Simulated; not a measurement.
## The honeycomb GaN monolayer under a gate

Wanted: Fermi level and gate voltage of the honeycomb GaN monolayer as it is charged.

Main program and level: unnamed code; plane-wave DFT, PBE-D3(BJ), built-in PAW, in the first sound run; inputs show where later runs differ.

## 1. Starting point

The cell holds 2 atoms: 1 N and 1 Ga. Cell: a = 3.210 Å, b = 3.210 Å, c = 31.000 Å, α = 90.0°, β = 90.0°, γ = 120.0°. Vacuum lies along c.

Structure file:

```
N Ga
1.0
     3.21000    0.00000    0.00000
    -1.60500    2.77994    0.00000
     0.00000    0.00000   31.00000
N Ga
1 1
Direct
  0.66667 0.33333 0.50000
  0.33333 0.66667 0.50000
```

## 2. Relaxation

The starting cell is a guess, so the in-plane lattice and the atoms are relaxed first, with the slab cut off from its images along the normal.

input.yaml reads:

```yaml
crystal:
  lattice:
    - [3.21, 0.0, 0.0]
    - [-1.605, 2.7799415461, 0.0]
    - [0.0, 0.0, 31.0]
  atoms:
    - { symbol: "N", position: [0.6666666667, 0.3333333333, 0.5] }
    - { symbol: Ga, position: [0.3333333333, 0.6666666667, 0.5] }
  periodic: [true, true, false]
kpoints:
  mp_grid: { grid: [12, 12, 1] }
hamiltonian:
  xc: pbe
  dispersion: d3bj
scf:
  occupations: { method: fermi_dirac, width: 0.05 }
  convergence: { dr2_threshold: 1.0e-09 }
relax:
  f_tol: 0.004
  max_steps: 90
  cell: {}
output:
  write_potential: true
  write_density: true
  volumetric_format: npy
```

Command:

```bash
$ dft run input.yaml --threads 4 --pin off --max-ram 16384MiB --backend cpu --events-out ev --progress --plain --runs-dir out
```

Numbers of over 12 decimals in the logs are rounded to 6 here.

Log:

```text
Warning: relax.cell: scf.convergence.dr2_threshold = 1e-9 eV is looser than the 2e-10 eV advised for a relaxation that steers and ends on the stress (1e-10 eV for each atom of the cell: 2). What an SCF threshold leaves in a stress goes as its square root, and in the free energy as the threshold itself, and one threshold admits the most on a small cell: [figures from the program's tests cut] Set scf.convergence.dr2_threshold to 2e-10 eV or tighter. The threshold is an SCF's pass mark: one that does not reach it within its budget of iterations ends unconverged, or closes short of it on a stop that the run arms, and scf.convergence.dr2_threshold's page says what that costs each kind of run
Engine: dft, aarch64-unknown-linux-gnu
Pseudopotentials: kind: paw
Pseudopotential: N, paw, valence charge 5, recommended cutoff 420 eV (normal), N.paw
Pseudopotential: Ga, paw, valence charge 13, recommended cutoff 420 eV (normal), Ga.paw
Functional definition: PBE
  parameter kappa = 0.804
  parameter beta = 0.066725
  exchange = pbe_x(kappa = kappa, mu = beta*pi^2/3)
  correlation = pbe_c(beta = beta)
Crystal: 2 atoms, lattice volume = 276.632 Å³
Basis set: ecut = 420 eV, 5479 PW (Γ), exchange–correlation on 48×48×432 points (8 copies of the dense FFT grid, shifted against one another)
Bands: 13, of which v1, the nominal top of the filled ones, is band 9 counted from 1 (8 counted from 0)
Symmetry: 12 space group operations
Space group: P-6m2 (ITA 187), of the structure as read, at distance tolerance 6.5e-5 Å
k-points: 19 of 144 (time reversal used)
Non-local potential: N, projectors of the file, l = 0: 2, l = 1: 2, l = 2: 1
Non-local potential: Ga, projectors of the file, l = 0: 2, l = 1: 2, l = 2: 3, l = 3: 1
PAW form: soft (Blöchl's): semilocal exchange-correlation on the pseudo side does not see the compensation charge
PAW one-centre angular grid: N, 110 points (default); XC on 64 Gauss nodes
PAW one-centre angular grid: Ga, 590 points (default); XC on 64 Gauss nodes
Initial density: superposition of atomic densities (neutral atoms: chi_scale 0, normalization atom), corrected by the library's trained network
Initial wavefunctions: pseudopotential atomic-orbital guess
Functional: x = pbe(κ = 0.804, μ = 0.219515), c = pbe(β = 0.066725)
SCF iter   1: F=—  HF=-4167.381975 eV  |F-HF|=—  |Δ(HF+E_count)|=         —  Δρ=1.55e-3  dr2=5.63e-3  ethr=1.77e-3  ⟨swp⟩=7.6  Hψ=1806  notcnv=0
preconditioner: auto → none  [insulator: Δε(μ)=2.102 eV  Ē_g=15.935 eV  σ=0.050 eV  W_gap=1.00  n_scr=16 (ndim 8)  ℏωp=9.5 eV  f_vac=0.857  D(μ)=0.00/eV (n_scr^D=0)  ε∞_Penn≈1.4]
SCF iter   2: F=—  HF=-4167.382894 eV  |F-HF|=—  |Δ(HF+E_count)|=   9.19e-4  Δρ=9.05e-4  dr2=2.17e-3  ethr=3.13e-5  ⟨swp⟩=3.3  Hψ=724  notcnv=0
SCF iter   3: F=—  HF=-4167.382743 eV  |F-HF|=—  |Δ(HF+E_count)|=   1.50e-4  Δρ=3.61e-4  dr2=2.08e-4  ethr=1.21e-5  ⟨swp⟩=2.3  Hψ=385  notcnv=0
SCF iter   4: F=—  HF=-4167.383034 eV  |F-HF|=—  |Δ(HF+E_count)|=   2.90e-4  Δρ=4.24e-5  dr2=3.72e-6  ethr=1.16e-6  ⟨swp⟩=2.6  Hψ=512  notcnv=0
SCF iter   5: F=—  HF=-4167.383048 eV  |F-HF|=—  |Δ(HF+E_count)|=   1.37e-5  Δρ=1.62e-5  dr2=4.63e-7  ethr=2.07e-8  ⟨swp⟩=3.2  Hψ=578  notcnv=0
SCF iter   6: F=—  HF=-4167.383052 eV  |F-HF|=—  |Δ(HF+E_count)|=   4.50e-6  Δρ=7.98e-6  dr2=7.57e-8  ethr=2.57e-9  ⟨swp⟩=2.5  Hψ=513  notcnv=0
SCF iter   7: F=—  HF=-4167.383052 eV  |F-HF|=—  |Δ(HF+E_count)|=   2.12e-7  Δρ=1.69e-6  dr2=4.23e-9  ethr=4.21e-10  ⟨swp⟩=2.6  Hψ=505  notcnv=0
SCF iter   8: F=-4167.383052 eV  HF=-4167.383052 eV  |F-HF|=2.24e-9  |Δ(HF+E_count)|=   2.94e-9  Δρ=2.39e-7  dr2=9.15e-11  ethr=5.56e-12  ⟨swp⟩=9.7  Hψ=1620  notcnv=0
SCF 1 converged in 8 iterations: F = -4167.383052 eV  dr2 = 9.15e-11
  greatest PAW one-centre occupation: 0.996 electrons in one spin orbital (limit 2), on the Ga atom at site 1 (counted from 0), in its partial waves of l = 2
relax step   1: F+E_penalty+E_count = -4167.38305226 eV  Δ(F+E_penalty+E_count) = +0.000e0 eV  max|allowed force component| = 3.331e-16 eV/Å  Δτ_max = 0.0000 Å  P = -0.204 N/m  Ω = 276.632 Å³  fix = [c, alpha, beta]  reactions: c -0.000 N/m  (8 SCF iters, accepted)
Crystal: 2 atoms, lattice volume = 276.357 Å³
Initial density: handed on by an earlier stage of this run
Initial wavefunctions: those handed on with the density
iter 1 solved again at ethr=1.94e-7 eV; its pass at ethr=3.10e-3 eV (dr2=3.48e-5 eV) is discarded
SCF iter   1: F=—  HF=-4167.383209 eV  |F-HF|=—  |Δ(HF+E_count)|=         —  Δρ=9.91e-5  dr2=3.53e-5  ethr=1.94e-7  ⟨swp⟩=2.5  Hψ=1535  notcnv=0
preconditioner: auto → none  [insulator: Δε(μ)=2.178 eV  Ē_g=16.033 eV  σ=0.050 eV  W_gap=1.00  n_scr=16 (ndim 8)  ℏωp=9.5 eV  f_vac=0.855  D(μ)=0.00/eV (n_scr^D=0)  ε∞_Penn≈1.3]
SCF iter   2: F=—  HF=-4167.383207 eV  |F-HF|=—  |Δ(HF+E_count)|=   1.12e-6  Δρ=7.89e-5  dr2=1.60e-5  ethr=1.94e-7  ⟨swp⟩=2.1  Hψ=433  notcnv=0
SCF iter   3: F=—  HF=-4167.383203 eV  |F-HF|=—  |Δ(HF+E_count)|=   4.50e-6  Δρ=1.33e-5  dr2=2.42e-7  ethr=8.88e-8  ⟨swp⟩=3.1  Hψ=391  notcnv=0
SCF iter   4: F=—  HF=-4167.383202 eV  |F-HF|=—  |Δ(HF+E_count)|=   9.10e-7  Δρ=3.57e-6  dr2=2.37e-8  ethr=1.35e-9  ⟨swp⟩=2.8  Hψ=513  notcnv=0
SCF iter   5: F=—  HF=-4167.383202 eV  |F-HF|=—  |Δ(HF+E_count)|=   1.28e-8  Δρ=7.16e-7  dr2=1.01e-9  ethr=5.56e-12  ⟨swp⟩=8.8  Hψ=2013  notcnv=0
SCF iter   6: F=-4167.383202 eV  HF=-4167.383202 eV  |F-HF|=8.19e-11  |Δ(HF+E_count)|=  4.37e-10  Δρ=2.21e-7  dr2=1.44e-10  ethr=5.56e-12  ⟨swp⟩=8.7  Hψ=1423  notcnv=0
SCF 2 converged in 6 iterations: F = -4167.383202 eV  dr2 = 1.44e-10
relax step   2: F+E_penalty+E_count = -4167.38320203 eV  Δ(F+E_penalty+E_count) = -1.498e-4 eV  max|allowed force component| = 7.031e-16 eV/Å  Δτ_max = 0.0000 Å  P = -0.105 N/m  Ω = 276.357 Å³  energy of the carried Pulay correction = +6.400e-5 eV  fix = [c, alpha, beta]  reactions: c -0.000 N/m  (6 SCF iters, accepted)
Crystal: 2 atoms, lattice volume = 276.065 Å³
iter 1 solved again at ethr=2.18e-7 eV; its pass at ethr=3.10e-3 eV (dr2=3.93e-5 eV) is discarded
SCF iter   1: F=—  HF=-4167.383308 eV  |F-HF|=—  |Δ(HF+E_count)|=         —  Δρ=1.06e-4  dr2=4.02e-5  ethr=2.18e-7  ⟨swp⟩=2.6  Hψ=1531  notcnv=0
preconditioner: auto → none  [insulator: Δε(μ)=2.187 eV  Ē_g=16.037 eV  σ=0.050 eV  W_gap=1.00  n_scr=16 (ndim 8)  ℏωp=9.5 eV  f_vac=0.855  D(μ)=0.00/eV (n_scr^D=0)  ε∞_Penn≈1.3]
SCF iter   2: F=—  HF=-4167.383305 eV  |F-HF|=—  |Δ(HF+E_count)|=   3.55e-6  Δρ=8.41e-5  dr2=1.81e-5  ethr=2.18e-7  ⟨swp⟩=2.1  Hψ=427  notcnv=0
SCF iter   3: F=—  HF=-4167.383302 eV  |F-HF|=—  |Δ(HF+E_count)|=   2.69e-6  Δρ=1.42e-5  dr2=2.75e-7  ethr=1.01e-7  ⟨swp⟩=3.1  Hψ=400  notcnv=0
SCF iter   4: F=—  HF=-4167.383301 eV  |F-HF|=—  |Δ(HF+E_count)|=   9.54e-7  Δρ=3.82e-6  dr2=2.83e-8  ethr=1.53e-9  ⟨swp⟩=2.7  Hψ=487  notcnv=0
SCF iter   5: F=—  HF=-4167.383301 eV  |F-HF|=—  |Δ(HF+E_count)|=   1.47e-8  Δρ=7.29e-7  dr2=1.09e-9  ethr=1.57e-10  ⟨swp⟩=2.6  Hψ=480  notcnv=0
SCF iter   6: F=-4167.383301 eV  HF=-4167.383301 eV  |F-HF|=1.26e-10  |Δ(HF+E_count)|=  3.67e-10  Δρ=2.07e-7  dr2=1.28e-10  ethr=5.56e-12  ⟨swp⟩=9.3  Hψ=1538  notcnv=0
SCF 3 converged in 6 iterations: F = -4167.383301 eV  dr2 = 1.28e-10
relax step   3: F+E_penalty+E_count = -4167.38330092 eV  Δ(F+E_penalty+E_count) = -9.889e-5 eV  max|allowed force component| = 2.098e-16 eV/Å  Δτ_max = 0.0000 Å  P = +0.001 N/m  Ω = 276.065 Å³  energy of the carried Pulay correction = +1.321e-4 eV  fix = [c, alpha, beta]  reactions: c +0.000 N/m  (6 SCF iters, accepted)
Initial wavefunctions: pseudopotential atomic-orbital guess (no wavefunctions were taken with the density)
iter 1 solved again at ethr=3.87e-8 eV; its pass at ethr=3.10e-3 eV (dr2=6.97e-6 eV) is discarded
SCF iter   1: F=—  HF=-4167.383147 eV  |F-HF|=—  |Δ(HF+E_count)|=         —  Δρ=3.46e-6  dr2=4.91e-9  ethr=3.87e-8  ⟨swp⟩=5.5  Hψ=3008  notcnv=0
preconditioner: auto → none  [insulator: Δε(μ)=2.184 eV  Ē_g=16.033 eV  σ=0.050 eV  W_gap=1.00  n_scr=16 (ndim 8)  ℏωp=9.5 eV  f_vac=0.855  D(μ)=0.00/eV (n_scr^D=0)  ε∞_Penn≈1.3]
SCF iter   2: F=—  HF=-4167.383152 eV  |F-HF|=—  |Δ(HF+E_count)|=   4.69e-6  Δρ=1.82e-6  dr2=2.18e-9  ethr=2.73e-11  ⟨swp⟩=3.8  Hψ=591  notcnv=0
SCF iter   3: F=—  HF=-4167.383152 eV  |F-HF|=—  |Δ(HF+E_count)|=   4.42e-9  Δρ=8.20e-7  dr2=1.10e-9  ethr=5.56e-12  ⟨swp⟩=14.8  Hψ=2036  notcnv=0
SCF iter   4: F=-4167.383152 eV  HF=-4167.383152 eV  |F-HF|=9.09e-13  |Δ(HF+E_count)|=  2.68e-10  Δρ=1.60e-7  dr2=3.86e-11  ethr=5.56e-12  ⟨swp⟩=9.1  Hψ=1556  notcnv=0
SCF 4 converged in 4 iterations: F = -4167.383152 eV  dr2 = 3.86e-11
relax step   4: F+E_penalty+E_count = -4167.38315163 eV  Δ(F+E_penalty+E_count) = +1.493e-4 eV  max|allowed force component| = 2.098e-16 eV/Å  Δτ_max = 0.0000 Å  P = -0.002 N/m  Ω = 276.065 Å³  fix = [c, alpha, beta]  reactions: c -0.000 N/m  stress off target by 2.02e-3 N/m on what of the cell is left free  SCF on the basis re-selected at this cell (its energy is not comparable with the rows above)  (4 SCF iters)
basis re-selected at this cell: Δ(F+E_penalty+E_count) = +1.493e-4 eV, ΔP = -0.003 N/m vs the last step (what re-selecting the basis moved, of the pressure what is left beyond the Pulay correction that the steps carried, after the strain that the cell walked since its last selection, with what the two solves' SCF thresholds leave and, on support functions, any second-order correction that the steps lacked; it is no m [...]
WARN: The output density's exchange-correlation potential varies sharply where the density is thin. Do not read a vacuum level from v_tot or v_xc, or from such a field of the output density. On a cell that repeats whose density bears no net charge and no dipole along the vacuum's axis use v_es (v_loc + v_h of the components); under efield.dipole_correction with no amplitude use v_es + v_field, which holds any externa [...]
SCF converged after 4 iterations
Free energy (F): -4167.383152 eV
Harris-Foulkes:  -4167.383152 eV  (|F-HF|=9.09e-13)
Internal energy: -4167.383152 eV  (E = F + TS)
E sigma→0 (E₀):  -4167.383152 eV
Fermi energy:    -4.169701 eV
--- Per-component energies (eV) ---
  E_band       = -269.286401
  E_kinetic    = 244.681953
  E_local      = -25797.175763  (includes V_loc(G=0)·N_el)
  E_nonlocal   = 472.863598
  E_hartree    = 12688.392783
  E_xc         = -127.763461
  E_vxc        = -132.514719  (∫ρ·V_xc dr)
  E_paw        = -2118.346307  (= ΣΔE_a)
  E_vpaw       = -433.926836  (= ΣTr[D̂ρ^β])
  E_aug_tail   = -0.000041  (compensation charges beyond the density's cutoff)
  E_ewald      = 10470.141066
  E_disp       = -0.176979  (pairwise vdW)
  E_smearing   = -0.000000  (= −TS)
  E_closure    = -0.000000  (closes the sum)
  Σ components = -4167.383152   (vs F -4167.383152, Δ=0.00e0)
--- Forces (eV/Å), atoms counted from 1 ---
  atom   1  N     -0.00000000     0.00000000    -0.00000000
  atom   2  Ga     0.00000000    -0.00000000     0.00000000
  max |Σ_I F_I| component: 7.40e-17 eV/Å
--- 2D stress c σ (N/m, compression-positive) ---
       -0.002015      -0.000000       0.000000
       -0.000000      -0.002015      -0.000000
        0.000000      -0.000000      -0.000000
  P = ½ c Tr σ = -0.0020 N/m
--- Band table (eV; the first three rows and the last of 19) ---
  k-point 0: bands = [... 5 lower, -17.7487, -7.8771, -5.5809, -5.5809, -3.1095, -0.5289 (-0.5291°), -0.1613, 0.2746]
  k-point 1: bands = [... 5 lower, -17.7115, -7.7670, -6.2055, -5.7233, -2.6531, -0.4325 (-0.4326°), 0.0089, 0.4004]
  k-point 2: bands = [... 5 lower, -17.5943, -7.4482, -7.4456, -6.0909, -1.8671, -0.1811 (-0.1812°), 0.4748, 0.7724]
  k-point 18: bands = [... 5 lower, -16.2122, -10.8471, -9.5523, -5.2934, -0.2088, 2.1251, 3.5927, 4.0704]
  ° read free of the cell's end (the report's vacuum.weakly_bound_levels)
--- Relaxed structure (3 steps of the walk, 3 accepted, 1 SCFs on fresh bases) ---
  F+E_penalty+E_count = -4167.38315163 eV   max|allowed force component| = 2.098e-16 eV/Å   (the final SCF, on the basis selected at the relaxed cell)
  cell:  # Å, volume = 276.0646 Å³
    - [3.206707, -1.828190658536376e-19, 0]
    - [-1.603353, 2.777089, 0]
    - [0, 0, 31.0]
  atoms:
    - { symbol: N, position: [0.666667, 0.333333, 0.5] }
    - { symbol: Ga, position: [0.333333, 0.666667, 0.5] }
```

Wall time 6 s (4 threads of Arm Neoverse V2, shared host); peak memory 0.53 GiB.

Step by step:

```csv
step,energy less that of the first step (eV),largest force component (eV/Å),volume (Å³)
1,0.0000,0.0000,276.63
2,-0.0001,0.0000,276.36
3,-0.0002,0.0000,276.06
4*,-0.0001,0.0000,276.06
```

Relaxation steps marked * repeat the geometry before them on a plane-wave basis chosen anew for their cell, so energy and pressure can jump there.

Forces are held to the 12 operations that the run works with; a distortion that breaks them can't arise in this run.

```csv
cell as run,before,after,change
a (Å),3.210,3.207,-0.1 %
b (Å),3.210,3.207,-0.1 %
```

Final coordinates:

```cif
data_structure
_symmetry_space_group_name_H-M 'P 1'
_symmetry_Int_Tables_number 1
_cell_length_a 3.2067
_cell_length_b 3.2067
_cell_length_c 31.0000
_cell_angle_alpha 90.000
_cell_angle_beta 90.000
_cell_angle_gamma 120.000
_cell_volume 276.06
loop_
_atom_site_label
_atom_site_type_symbol
_atom_site_fract_x
_atom_site_fract_y
_atom_site_fract_z
_atom_site_occupancy
N1 N 0.66667 0.33333 0.50000 1
Ga2 Ga 0.33333 0.66667 0.50000 1
```

This step gave:

```yaml
gap_on_the_k_mesh: 2.184 eV
```

The lattice constant a goes from 3.210 to 3.207 Å.

(Part 1 of 4 ends here.)

[Logs are printed without paths, hosts, clocks, repeated set-up lines and the standing remarks that a program may print on its own settings, such as how far it seeks lower states.]

[Hosts, paths, dates, database ids (printed as entryN), source tags and the programs' standing remarks are cut or masked in the printed files.]

[Maps of the electrostatic potential energy from the program leave out the sawtooth potential of an applied field or a dipole correction, so their vacuum need not be flat; planar profiles and work functions include it.]
